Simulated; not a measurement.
# CrF3, trifluoride type: one run, from forces to fields

One self-consistent run on CrF3, trifluoride type (a known structure type filled with other elements, at an estimated volume), nothing relaxed, to see gap or metal, charges, bonding, and the stress on the cell.

Program: an electronic-structure code. Level of theory: DFT, r2SCAN, collinear spin, plane waves, PAW. These are calculated values, not measurements.

**1. The system as given**

The structure is cubic, space group Pm-3m (No. 221). Conventional cell: a = 3.831 Å, b = 3.831 Å, c = 3.831 Å, α = 90.00°, β = 90.00°, γ = 90.00°. Around Cr (site symmetry m-3m) lie 6 F at 1.92 Å. F (site symmetry 4/mmm) has 2 Cr at 1.92 Å as nearest neighbours.

The coordinates stand in the input below.

It is a restart: the density comes from an earlier run on this cell. In it: Cr1 up. It was the only state met in 4 starts.

**2. The run**

Input file input.yaml:

```yaml
crystal:
  lattice:
    - [3.83081073, 0.0, 0.0]
    - [0.0, 3.83081073, 0.0]
    - [0.0, 0.0, 3.83081073]
  atoms:
    - { symbol: Cr, position: [0.0, 0.0, 0.0], spin: 3.0 }
    - { symbol: F, position: [0.5, 0.0, 0.0] }
    - { symbol: F, position: [0.0, 0.5, 0.0] }
    - { symbol: F, position: [0.0, 0.0, 0.5] }
kpoints:
  mp_grid: { grid: [6, 6, 6], shift: [0, 0, 0] }
  band_path:
    path:
      - [0.0, 0.0, 0.0]
      - [0.0, 0.5, 0.0]
      - [0.5, 0.5, 0.0]
      - [0.0, 0.0, 0.0]
      - [0.5, 0.5, 0.5]
      - [0.0, 0.5, 0.0]
      - [0.5, 0.5, 0.5]
      - [0.5, 0.5, 0.0]
    npoints: 8
magnetization:
  spin_polarized: true
scf:
  occupations: { method: fermi_dirac, width: 0.0561 }
  lower_state_search: "off"
  max_iter: 200
hamiltonian:
  pseudopotentials: { kind: paw }
  xc: r2scan
basis:
  ecutwfc: 500
  fft_grid_basis: typed
output:
  forces: true
  stress: true
  eigenvalues: true
  bader: true
  populations: true
  elf: true
  write_potential: true
  volumetric_format: npy
  dos:
    e_range: [-12, 8]
    de: 0.05
    projected: { site_lists: { Cr: [Cr], F: [F] } }
checkpoint:
  read: saved_state
```

Q: Predict the outcome of this session. Wanted: largest force; pressure; gap; least direct gap; gap on the mesh, spin up / down; Bader charges; net moment; largest moment.

**Answer**, as computed:

| quantity | value |
| --- | --- |
| largest force | 0.000 eV/Å |
| pressure | -2.3 GPa |
| formation energy (elements from separate runs) | -3.05 eV/atom |
| gap (mesh and path) | 1.66 eV, indirect |
| least direct gap | 2.11 eV |
| gap on the mesh, spin up / down | 1.66 / 5.72 eV |
| Bader charges | Cr +2.12, F -0.71 e |
| net moment | 3.00 μB per cell |
| largest moment | 2.77 μB on Cr (Bader basin) |

**Reading.** It is gapped: 1.66 eV, with the least direct gap at 2.11 eV; within 0.7 eV of the edges the states project mainly on Cr d (68 %) and F p (27 %) below and Cr d (84 %) above. By Bader's partition Cr gives up most (+2.12 e) and F takes most (-0.71 e). At -2.3 GPa the cell is stretched and would shrink. Spin sits on Cr (2.77 μB); with one magnetic atom in the cell, no antiferromagnetic order can form, so the run doesn't settle the real magnetic state.

Time and hardware: the run behind this (4 atoms in its input) needed 43 s (wall time) on one thread (processor not recorded). The program was a development build.
